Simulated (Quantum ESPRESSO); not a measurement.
# TePb (Fm-3m): phonons against volume, part 2 of 9

Wanted: mode Grüneisen parameters of TePb and a free-energy fit over volumes.

Quantum ESPRESSO 7.5; DFT LDA, scalar-relativistic, plane waves, PseudoDojo norm-conserving pseudopotentials.

So far. Step 2 (A first coarse run): The start is under -1.7 GPa at this level and looks like an insulator or semiconductor on this mesh.

## Step 3: Finding the static equilibrium

Phonons are second derivatives about a minimum, so cell and atoms are relaxed first, inside the symmetry of the start.

The input, relax.in:

```
&control
   calculation = 'vc-relax'
   prefix = 'x'
   outdir = './tmp'
   pseudo_dir = './pseudo'
   tprnfor = .true.
   tstress = .true.
   forc_conv_thr = 2.0d-05
   etot_conv_thr = 1.0d-07
   nstep = 40
/
&system
   ibrav = 0
   nat = 2
   ntyp = 2
   ecutwfc = 82.0
   occupations = 'fixed'
   nbnd = 17
/
&electrons
   conv_thr = 1.0d-11
   mixing_beta = 0.7
   electron_maxstep = 100
/
&ions
/
&cell
   press_conv_thr = 0.1
/
ATOMIC_SPECIES
 Te    127.6000  Te.upf
 Pb    207.2000  Pb.upf
CELL_PARAMETERS angstrom
     0.000000000    3.231000000    3.231000000
     3.231000000    0.000000000    3.231000000
     3.231000000    3.231000000    0.000000000
ATOMIC_POSITIONS crystal
 Te     0.500000000   0.500000000   0.500000000
 Pb     0.000000000   0.000000000   0.000000000
K_POINTS automatic
 8 8 8 0 0 0
```

Started as:

```
OMP_NUM_THREADS=1 mpirun -n 4 pw.x -nk 4 -in relax.in > relax.out
```

What it wrote:

```text
[banner, memory and clock lines left out]
Program PWSCF v.7.5

     Message from routine setup:
     using ibrav=0 with symmetry is DISCOURAGED, use correct ibrav instead

     G-vector sticks info

     bravais-lattice index     =            0
     lattice parameter (alat)  =       8.6348  a.u.
     unit-cell volume          =     455.2369 (a.u.)^3
     number of atoms/cell      =            2
     number of atomic types    =            2
     number of electrons       =        30.00
     number of Kohn-Sham states=           17
     kinetic-energy cutoff     =      82.0000  Ry
     charge density cutoff     =     328.0000  Ry
     scf convergence threshold =      1.0E-11
     mixing beta               =       0.7000
     number of iterations used =            8  plain     mixing
     energy convergence thresh.=      1.0E-07
     force convergence thresh. =      2.0E-05
     press convergence thresh. =      1.0E-01
     Exchange-correlation= SLA  PW   NOGX NOGC
                           (   1   4   0   0   0   0   0)
     nstep                     =           40

     celldm(1)=   8.634771  celldm(2)=   0.000000  celldm(3)=   0.000000
     celldm(4)=   0.000000  celldm(5)=   0.000000  celldm(6)=   0.000000

     crystal axes: (cart. coord. in units of alat)
               a(1) = (   0.000000   0.707107   0.707107 )
               a(2) = (   0.707107   0.000000   0.707107 )
               a(3) = (   0.707107   0.707107   0.000000 )

     reciprocal axes: (cart. coord. in units 2 pi/alat)
               b(1) = ( -0.707107  0.707107  0.707107 )
               b(2) = (  0.707107 -0.707107  0.707107 )
               b(3) = (  0.707107  0.707107 -0.707107 )

     PseudoPot. # 1 for Te read from file:
     ./pseudo/Te.upf
     Pseudo is Norm-conserving + core correction, Zval = 16.0
     Using radial grid of 1278 points,  6 beta functions with:
                l(1) =   0
                l(2) =   0
                l(3) =   1
                l(4) =   1
                l(5) =   2
                l(6) =   2

     PseudoPot. # 2 for Pb read from file:
     ./pseudo/Pb.upf
     Pseudo is Norm-conserving + core correction, Zval = 14.0
     Using radial grid of 1638 points,  6 beta functions with:
                l(1) =   0
                l(2) =   0
                l(3) =   1
                l(4) =   1
                l(5) =   2
                l(6) =   2

     atomic species   valence    mass     pseudopotential
     Te               16.00   127.60000     Te( 1.00)
     Pb               14.00   207.20000     Pb( 1.00)

     48 Sym. Ops., with inversion, found

   Cartesian axes

     site n.     atom                  positions (alat units)
         1        Te     tau(   1) = (   0.7071068   0.7071068   0.7071068  )
         2        Pb     tau(   2) = (   0.0000000   0.0000000   0.0000000  )

     number of k points=    29
                       cart. coord. in units 2pi/alat
        k(    1) = (   0.0000000   0.0000000   0.0000000), wk =   0.0039062
        k(    2) = (   0.0883883   0.0883883  -0.0883883), wk =   0.0312500
        k(    3) = (   0.1767767   0.1767767  -0.1767767), wk =   0.0312500
        k(    4) = (   0.2651650   0.2651650  -0.2651650), wk =   0.0312500
        k(    5) = (  -0.3535534  -0.3535534   0.3535534), wk =   0.0156250
        k(    6) = (   0.1767767   0.0000000   0.0000000), wk =   0.0234375
        k(    7) = (   0.2651650   0.0883883  -0.0883883), wk =   0.0937500
        k(    8) = (   0.3535534   0.1767767  -0.1767767), wk =   0.0937500
        k(    9) = (  -0.2651650  -0.4419417   0.4419417), wk =   0.0937500
        k(   10) = (  -0.1767767  -0.3535534   0.3535534), wk =   0.0937500
        k(   11) = (  -0.0883883  -0.2651650   0.2651650), wk =   0.0937500
        k(   12) = (   0.0000000  -0.1767767   0.1767767), wk =   0.0468750
        k(   13) = (   0.3535534   0.0000000   0.0000000), wk =   0.0234375
        k(   14) = (   0.4419417   0.0883883  -0.0883883), wk =   0.0937500
        k(   15) = (  -0.1767767  -0.5303301   0.5303301), wk =   0.0937500
        k(   16) = (  -0.0883883  -0.4419417   0.4419417), wk =   0.0937500
[...]
Dense  grid:    45671 G-vectors     FFT dimensions: (  50,  50,  50)

     Initial potential from superposition of free atoms

     starting charge      29.9982, renormalised to      30.0000
     Starting wfcs are   18 randomized atomic wfcs

     per-process dynamical memory:    41.8 Mb

     Self-consistent Calculation

     iteration #  1     ecut=    82.00 Ry     beta= 0.70
     Davidson diagonalization with overlap
     ethr =  1.00E-02,  avg # of iterations =  2.0

     Threshold (ethr) on eigenvalues was too large:
     Diagonalizing with lowered threshold

     Davidson diagonalization with overlap
     ethr =  1.08E-04,  avg # of iterations =  4.4

     total energy              =    -349.82813138 Ry
     estimated scf accuracy    <       0.03054701 Ry

     iteration #  2     ecut=    82.00 Ry     beta= 0.70
     Davidson diagonalization with overlap
     ethr =  1.02E-04,  avg # of iterations =  3.5

     total energy              =    -349.83622731 Ry
     estimated scf accuracy    <       0.01400547 Ry

     iteration #  3     ecut=    82.00 Ry     beta= 0.70
     Davidson diagonalization with overlap
     ethr =  4.67E-05,  avg # of iterations =  2.8

     total energy              =    -349.83933742 Ry
     estimated scf accuracy    <       0.00011526 Ry

     iteration #  4     ecut=    82.00 Ry     beta= 0.70
     Davidson diagonalization with overlap
     ethr =  3.84E-07,  avg # of iterations =  4.1

     total energy              =    -349.83936576 Ry
     estimated scf accuracy    <       0.00003078 Ry

     iteration #  5     ecut=    82.00 Ry     beta= 0.70
     Davidson diagonalization with overlap
     ethr =  1.03E-07,  avg # of iterations =  2.1

     total energy              =    -349.83936984 Ry
     estimated scf accuracy    <       0.00000119 Ry

     iteration #  6     ecut=    82.00 Ry     beta= 0.70
     Davidson diagonalization with overlap
     ethr =  3.98E-09,  avg # of iterations =  4.2

     total energy              =    -349.83937032 Ry
     estimated scf accuracy    <       0.00000063 Ry

     iteration #  7     ecut=    82.00 Ry     beta= 0.70
     Davidson diagonalization with overlap
     ethr =  2.12E-09,  avg # of iterations =  3.0

     total energy              =    -349.83937051 Ry
     estimated scf accuracy    <       0.00000002 Ry

     iteration #  8     ecut=    82.00 Ry     beta= 0.70
     Davidson diagonalization with overlap
     ethr =  5.44E-11,  avg # of iterations =  2.6

[...]
l(1) =   0
                l(2) =   0
                l(3) =   1
                l(4) =   1
                l(5) =   2
                l(6) =   2

     PseudoPot. # 2 for Pb read from file:
     ./pseudo/Pb.upf
     Pseudo is Norm-conserving + core correction, Zval = 14.0
     Using radial grid of 1638 points,  6 beta functions with:
                l(1) =   0
                l(2) =   0
                l(3) =   1
                l(4) =   1
                l(5) =   2
                l(6) =   2

     atomic species   valence    mass     pseudopotential
     Te               16.00   127.60000     Te( 1.00)
     Pb               14.00   207.20000     Pb( 1.00)

     48 Sym. Ops., with inversion, found

   Cartesian axes

     site n.     atom                  positions (alat units)
         1        Te     tau(   1) = (   0.6981768   0.6981768   0.6981768  )
         2        Pb     tau(   2) = (  -0.0000000   0.0000000   0.0000000  )

     number of k points=    29
                       cart. coord. in units 2pi/alat
[...]
k(   22) = (   0.3580755   0.1790378   0.0000000), wk =   0.0937500
        k(   23) = (  -0.2685566  -0.4475944   0.6266321), wk =   0.1875000
        k(   24) = (  -0.1790378  -0.3580755   0.5371133), wk =   0.0937500
        k(   25) = (  -0.1790378  -0.5371133   0.7161510), wk =   0.0937500
        k(   26) = (  -0.0895189  -0.4475944   0.6266321), wk =   0.1875000
        k(   27) = (   0.0000000  -0.3580755   0.5371133), wk =   0.0937500
        k(   28) = (  -0.7161510   0.1790378  -0.0000000), wk =   0.0468750
        k(   29) = (  -0.7161510   0.3580755  -0.0000000), wk =   0.0234375

     Dense  grid:    43895 G-vectors     FFT dimensions: (  50,  50,  50)

     Initial potential from superposition of free atoms

     starting charge      29.9982, renormalised to      30.0000
     Starting wfcs are   18 randomized atomic wfcs

     per-process dynamical memory:    43.6 Mb

     Self-consistent Calculation

[...]
c_bands:  1 eigenvalues not converged
[...]
total energy              =    -349.84038038 Ry
[...]
iteration #  5     ecut=    82.00 Ry     beta= 0.70
     Davidson diagonalization with overlap
     ethr =  6.46E-08,  avg # of iterations =  2.1

     total energy              =    -349.84038313 Ry
     estimated scf accuracy    <       0.00000078 Ry

     iteration #  6     ecut=    82.00 Ry     beta= 0.70
     Davidson diagonalization with overlap
     ethr =  2.58E-09,  avg # of iterations =  4.2

     total energy              =    -349.84038342 Ry
     estimated scf accuracy    <       0.00000037 Ry

     iteration #  7     ecut=    82.00 Ry     beta= 0.70
     Davidson diagonalization with overlap
     ethr =  1.24E-09,  avg # of iterations =  3.0

     total energy              =    -349.84038353 Ry
     estimated scf accuracy    <       0.00000002 Ry

     iteration #  8     ecut=    82.00 Ry     beta= 0.70
     Davidson diagonalization with overlap
     ethr =  6.12E-11,  avg # of iterations =  2.5

     total energy              =    -349.84038354 Ry
     estimated scf accuracy    <          1.4E-10 Ry

     iteration #  9     ecut=    82.00 Ry     beta= 0.70
     Davidson diagonalization with overlap
     ethr =  4.75E-13,  avg # of iterations =  4.0

     total energy              =    -349.84038354 Ry
     estimated scf accuracy    <          3.8E-11 Ry

     iteration # 10     ecut=    82.00 Ry     beta= 0.70
     Davidson diagonalization with overlap
     ethr =  1.27E-13,  avg # of iterations =  2.2

     total energy              =    -349.84038354 Ry
     estimated scf accuracy    <          3.5E-11 Ry

     iteration # 11     ecut=    82.00 Ry     beta= 0.70
     Davidson diagonalization with overlap
     ethr =  1.18E-13,  avg # of iterations =  2.0

     total energy              =    -349.84038354 Ry
     estimated scf accuracy    <          2.3E-12 Ry

     iteration # 12     ecut=    82.00 Ry     beta= 0.70
     Davidson diagonalization with overlap
     ethr =  1.00E-13,  avg # of iterations =  1.3

     End of self-consistent calculation

          k = 0.0000 0.0000 0.0000 (  5577 PWs)   bands (ev):

[...]
k = 0.0895 0.0895-0.0895 (  5510 PWs)   bands (ev):

[...]
k = 0.1790 0.1790-0.1790 (  5492 PWs)   bands (ev):

[...]
k = 0.2686 0.2686-0.2686 (  5504 PWs)   bands (ev):

[...]
k = 0.1790 0.0000 0.0000 (  5501 PWs)   bands (ev):

[...]
k = 0.2686 0.0895-0.0895 (  5496 PWs)   bands (ev):

[...]
k = 0.3581 0.1790-0.1790 (  5494 PWs)   bands (ev):

[...]
k = 0.3581 0.0000 0.0000 (  5457 PWs)   bands (ev):

[...]
k = 0.4476 0.0895-0.0895 (  5501 PWs)   bands (ev):

[...]
k =-0.0895-0.4476 0.4476 (  5483 PWs)   bands (ev):

[...]
k =-0.0000-0.3581 0.3581 (  5494 PWs)   bands (ev):

[...]
k = 0.5371 0.0000 0.0000 (  5502 PWs)   bands (ev):

[...]
k =-0.0895-0.6266 0.6266 (  5492 PWs)   bands (ev):

[...]
k =-0.0000-0.5371 0.5371 (  5468 PWs)   bands (ev):

[...]
k =-0.7162 0.0000 0.0000 (  5466 PWs)   bands (ev):

[...]
k = 0.3581 0.1790 0.0000 (  5505 PWs)   bands (ev):

[...]
11.9999

          k =-0.2686-0.4476 0.6266 (  5490 PWs)   bands (ev):

[...]
12.4080

          k =-0.1790-0.3581 0.5371 (  5508 PWs)   bands (ev):

[...]
12.8770

          k =-0.1790-0.5371 0.7162 (  5518 PWs)   bands (ev):

[...]
13.2668

          k =-0.0895-0.4476 0.6266 (  5497 PWs)   bands (ev):

   -26.8993 -26.8988 -26.8920 -26.8915 -26.8912  -7.4126  -7.3593  -7.3403
    -7.3251  -7.3135  -1.1949   1.0775   5.2823   5.9409   8.2367  11.5451
    13.8194

          k = 0.0000-0.3581 0.5371 (  5504 PWs)   bands (ev):

   -26.8992 -26.8988 -26.8918 -26.8917 -26.8913  -7.4033  -7.3643  -7.3330
    -7.3315  -7.3162  -1.2636   0.9611   5.4682   6.2633   8.8187  10.7481
    13.4889

          k =-0.7162 0.1790-0.0000 (  5494 PWs)   bands (ev):

   -26.8994 -26.8987 -26.8923 -26.8913 -26.8911  -7.4272  -7.3508  -7.3481
    -7.3177  -7.3110  -1.1826   1.4519   4.7235   5.9586   7.3221  12.9960
    13.1223

          k =-0.7162 0.3581-0.0000 (  5520 PWs)   bands (ev):

   -26.8993 -26.8988 -26.8918 -26.8918 -26.8911  -7.4142  -7.3604  -7.3333
    -7.3333  -7.3110  -1.0905   1.0990   5.2716   5.2716   8.9278  10.8814
    14.5382

     highest occupied, lowest unoccupied level (ev):     9.3180    9.8935

!    total energy              =    -349.84038354 Ry
     estimated scf accuracy    <          3.5E-14 Ry

     The total energy is the sum of the following terms:
     one-electron contribution =    -129.63588921 Ry
     hartree contribution      =      80.19898519 Ry
     xc contribution           =     -88.03581215 Ry
     ewald contribution        =    -212.36766737 Ry

     convergence has been achieved in  12 iterations

     Forces acting on atoms (cartesian axes, Ry/au):

     atom    1 type  1   force =     0.00000000   -0.00000000    0.00000000
     atom    2 type  2   force =    -0.00000000   -0.00000000    0.00000000

     Total force =     0.000000     Total SCF correction =     0.000000

     Computing stress (Cartesian axis) and pressure

          total   stress  (Ry/bohr**3)                   (kbar)     P=       -0.03
  -0.00000023  -0.00000000   0.00000000           -0.03       -0.00        0.00
  -0.00000000  -0.00000023   0.00000000           -0.00       -0.03        0.00
   0.00000000   0.00000000  -0.00000023            0.00        0.00       -0.03

     XML data file, charge density, pseudopotentials, collected wavefunctions
```

Wall time 1.8 min (4 MPI ranks of Arm Neoverse V1, shared host).

Relaxation path:

```tsv
step	energy less that of the first step (eV)	largest force (eV/Å)	volume (Å³)
1	0.0000	0.0000	67.46
2	-0.0056	0.0000	66.87
3	-0.0114	0.0000	65.99
4	-0.0140	0.0000	64.88
5	-0.0140	0.0000	64.94
6	-0.0140	0.0000	64.94
7	-0.0138	0.0000	64.94
```

```tsv
conventional cell, symmetrised	before	after	change
a (Å)	6.462	6.380	-1.3 %
b (Å)	6.462	6.380	-1.3 %
c (Å)	6.462	6.380	-1.3 %
volume (Å³/atom)	33.73	32.47	-3.7 %
```

The relaxed structure:

```
CELL_PARAMETERS angstrom
0.00000 3.19020 3.19020
3.19020 0.00000 3.19020
3.19020 3.19020 0.00000
ATOMIC_POSITIONS crystal
Te 0.50000 0.50000 0.50000
Pb 0.00000 0.00000 0.00000
```

Numbers from this step:

| Property | Result |
| --- | --- |
| volume per atom | 32.47 Å³ |
| pressure | -0.003000 GPa |
| gap on the k-mesh | 0.5755 eV |

After the last step pw.x solved the final cell once more on a basis chosen for it, which moves the energy without moving the atoms.

[end of part 2 of 9]

[Logs are printed without paths, hosts, clocks, repeated set-up lines and the standing remarks that a program may print on its own settings, such as how far it seeks lower states.]

[Hosts, paths, dates, database ids (printed as entryN), source tags and the programs' standing remarks are cut or masked in the printed files.]

[A step with changed settings may run another functional than the one named; its input shows which.]

[Of the runs on displaced cells, only some may be shown.]
